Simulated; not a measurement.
Relaxed sheet of Sc2NF2 (a trial structure of the M2XT2 hcp type), cell area A = 8.375 Å²:

```
Sc N F
1.0
     3.10984    0.00000    0.00000
    -1.55492    2.69320    0.00000
     0.00000    0.00000   34.00000
Sc N F
2 1 2
Direct
  0.33333 0.66667 0.53748
  0.66667 0.33333 0.46252
  0.00000 0.00000 0.50000
  0.00000 0.00000 0.57540
  0.00000 0.00000 0.42460
```

Method: DFT PBE+D3(BJ), scalar-relativistic, plane waves, PAW. Cutoff 420 eV; k points 15×15×1 on the computed 5-atom cell (Γ-centred); Gaussian smearing, width 0.10 eV; no spin polarisation. No periodic images along c.

Under biaxial strain, atoms relaxed, stress positive in compression; ΔE is the free energy at this smearing, of which the stress is the derivative:

| strain (%) | σxx (N/m) | σyy (N/m) | ΔE (meV/cell) | thickness (Å) |
| --- | --- | --- | --- | --- |
| -2 | 5.348 | 5.348 | 54.06 | 5.166 |
| +2 | -4.583 | -4.583 | 49.55 | 5.092 |

Task: Which in-plane elastic constants follow from the stresses?

Result: With εxx = εyy = ε the tension along x is (C11 + C12)ε. The central difference gives C11 + C12 = (5.348 − (-4.583))/0.04 = 248.3 N/m and C22 + C12 = 248.3 N/m. The layer modulus for a change of area, (C11 + C22 + 2C12)/4, is 124.1 N/m.

Task: Do the energies agree?

Result: The second difference [ΔE(−ε) + ΔE(+ε)]/(A·ε²) = (54.06 + 49.55) meV/(8.375 Å² × 0.0004) × 16.02 N/m per eV/Å² = 495.5 N/m should equal C11 + C22 + 2C12 = 496.6 N/m; they differ by 0.2 %, so the two routes agree. The stress in compression and in tension differ in size because of the third-order constants.

Task: The unstrained thickness between the outer atoms is 5.127 Å. How does it respond?

Result: d ln t/dε = (5.092 − 5.166)/(5.127 × 0.04) = -0.36: the sheet thins as it is stretched, as its bonds turn towards the plane.

Spin polarisation was left out, and a magnetic state may lie lower.

Wall times with 5 atoms in the input, where recorded: PBE+D3(BJ) cell relaxation, 41 s; PBE+D3(BJ) relaxation (5 runs), 71 s to 1.7 min each. They ran on one thread (processor not recorded). The times give a sense of scale, and aren't a controlled comparison. The program was a development build.
